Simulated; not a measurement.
**LaAg4O2: competing structures**

All numbers below come from DFT PBE, scalar-relativistic, plane waves, PAW. Settings: cutoff 420 eV, Γ-centred meshes spaced at most about 0.3 Å⁻¹, and about 0.25 Å⁻¹ or finer for metals (2π included), Gaussian smearing. No spin polarisation.

Energies over the elements count from the elements' standard structures at the same level (O₂ as a molecule), with no fitted energy shifts.

All energies are static (0 K, no zero-point motion). Larger cells and other orderings weren't all tried, so the list isn't exhaustive. In R-3m, C2/m, P-4m2 an odd number of electrons in the primitive cell allows no gap without spin; a larger cell or a magnetic state could open one. A magnetic state wasn't ruled out in cells without spin, among them R-3m, C2/m, P-4m2.

Invented guesses were relaxed alike, and ends that match in structure were merged. ΔE counts from the first row. Coordination counts Ag or La atoms around O (for each partner element, those within 1.25 times its shortest distance or 1.15 times the sum of covalent radii, where it is the nearest in units of that sum or under 1.3; a plus sign parts groups by distance over the sum of covalent radii).

```tsv
#	reached from	type and space group	atoms	Å³/atom	coordination	ΔE (meV/atom)	gap on mesh (eV)
1	SrAg4Sb2 type (R-3m)	R-3m (No. 166)	7	18.4	O 3+3	0	0.00
2	random cell	C2/m (No. 12)	7	19.4	O 2+4	232	0.00
3	Nd2ZnSb4 type (P-4m2)	P-4m2 (No. 115)	7	20.7	O 2	262	0.00
```

The lowest: Space group R-3m (No. 166), trigonal, a = 3.651 Å, c = 33.419 Å. La is surrounded by 6 O at 2.42 Å, 6 Ag at 3.53 Å and 6 La at 3.65 Å; Ag on its first site is surrounded by 6 Ag at 2.77–2.79 Å; Ag on its second site has 3 O at 2.67 Å, 3 Ag at 2.79 Å and 3 La at 3.53 Å; O is surrounded by 3 La at 2.42 Å and 3 Ag at 2.67 Å. Its energy over the elements is −1.00 eV/atom. A negative formation energy is needed for stability but isn't enough: competing phases decide. An observed structure of this formula, if there is one, may be missing.

```yaml
crystal:
  lattice:
    - [1.82528, 1.05382, 11.13955]
    - [-1.82528, 1.05382, 11.13955]
    - [0.00000, -2.10765, 11.13955]
  atoms:
    - { symbol: La, position: [0.00000, 0.00000, 0.00000] }
    - { symbol: Ag, position: [0.13971, 0.13971, 0.13971] }
    - { symbol: Ag, position: [0.86029, 0.86029, 0.86029] }
    - { symbol: Ag, position: [0.41818, 0.41818, 0.41818] }
    - { symbol: Ag, position: [0.58182, 0.58182, 0.58182] }
    - { symbol: O, position: [0.29777, 0.29777, 0.29777] }
    - { symbol: O, position: [0.70223, 0.70223, 0.70223] }
```

The second: Space group C2/m (No. 12), monoclinic, a = 5.699 Å, b = 7.729 Å, c = 6.311 Å, β = 102.3°. Around La lie 4 O at 2.40 Å, 4 Ag at 3.17 Å and 8 Ag at 3.65–3.82 Å; Ag is surrounded by 2 O at 2.44–2.56 Å, 3 Ag at 2.71–2.78 Å, 2 Ag at 3.05 Å, 1 La at 3.17 Å and 2 La at 3.65–3.82 Å; O is surrounded by 2 La at 2.40 Å, 4 Ag at 2.44–2.56 Å and 2 O at 2.85 Å. Counting Ag or La atoms around O, the first has O 3+3 and the second has O 2+4. Cells relaxed within their symmetry can be saddle points. Some candidate types were left out of the draw beforehand, so a known form may be missing.
